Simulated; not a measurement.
# Equation of state of rubidium, bcc

The calculation used DFT, r2SCAN, plane waves (500 eV) with PAW, scalar-relativistic. (PAW data from PBE, frozen cores regenerated.)

The cell is scaled uniformly from the relaxed one, with fractional coordinates and shape fixed. Energies are extrapolated to zero smearing, pressures are those at the given smearing. Magnetic state: spin not included.

| V (Å³/atom) | E − E₀ (meV/atom) | P (GPa) |
| --- | --- | --- |
| 83.014 | 14.5 | 0.45 |
| 86.788 | 6.2 | 0.28 |
| 90.561 | 1.6 | 0.14 |
| 94.334 | 0.0 | 0.02 |
| 98.108 | 1.0 | -0.08 |
| 101.881 | 4.0 | -0.16 |
| 105.655 | 8.9 | -0.23 |

Question: Fit a third-order Birch-Murnaghan equation.

Answer: V₀ = 94.67 Å³/atom, B₀ = 2.6 GPa, B₀′ = 3.7.

Run times: 7 timed runs behind this (r2SCAN equation of state) took 9.1 to 13 s of wall time each (median 12 s), on one thread (processor not recorded). The program was a development build.
